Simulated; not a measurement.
Computed with an electronic-structure code, DFT PBE, scalar-relativistic, plane waves, PAW. Settings: cutoff 420 eV, Γ-centred meshes spaced at most about 0.3 Å⁻¹, and about 0.25 Å⁻¹ or finer for metals (2π included), Gaussian smearing. No spin polarisation.

These are static total energies at zero pressure.

Question: Order these relaxed structures of ZrIn2Te2 by energy, lowest first, with the energy over the lowest of them.
A. Space group P-3m1 (No. 164), trigonal, a = 3.883 Å, c = 11.980 Å. Around Zr lie 6 Te at 2.92 Å; In has 1 In at 3.15 Å and 3 Te at 3.40 Å; Te has 3 Zr at 2.92 Å and 3 In at 3.40 Å.
B. Space group P-6m2 (No. 187), hexagonal, a = 3.845 Å, c = 12.021 Å. Zr is surrounded by 6 Te at 2.92 Å; In is surrounded by 1 In at 3.10 Å, 3 Te at 3.40 Å and 6 In at 3.85 Å; Te has 3 Zr at 2.92 Å, 3 In at 3.40 Å and 7 Te at 3.79–3.85 Å.

Answer: A (0 meV/atom), B (13 meV/atom). Counting Te atoms around In and Zr (those within 1.25 times the shortest such distance or 1.15 times the sum of covalent radii, 1.27 where that leaves under three; the shortest distance is added where it exceeds 1.18 times the sum of covalent radii): A has Zr 6, In 3 from 3.4 Å; B has Zr 6, In 3 from 3.4 Å. Both come from invented guesses. The lowest form computed isn't among them: it has space group R-3m (No. 166), 29.9 Å³/atom and lies 33 meV/atom below the best shown.

For metals, differences of a few meV/atom aren't resolved. These runs have no spin–orbit coupling, which can matter for Te. Cells relaxed within their symmetry can be saddle points. Some candidate types were left out of the draw beforehand, so a known form may be missing.
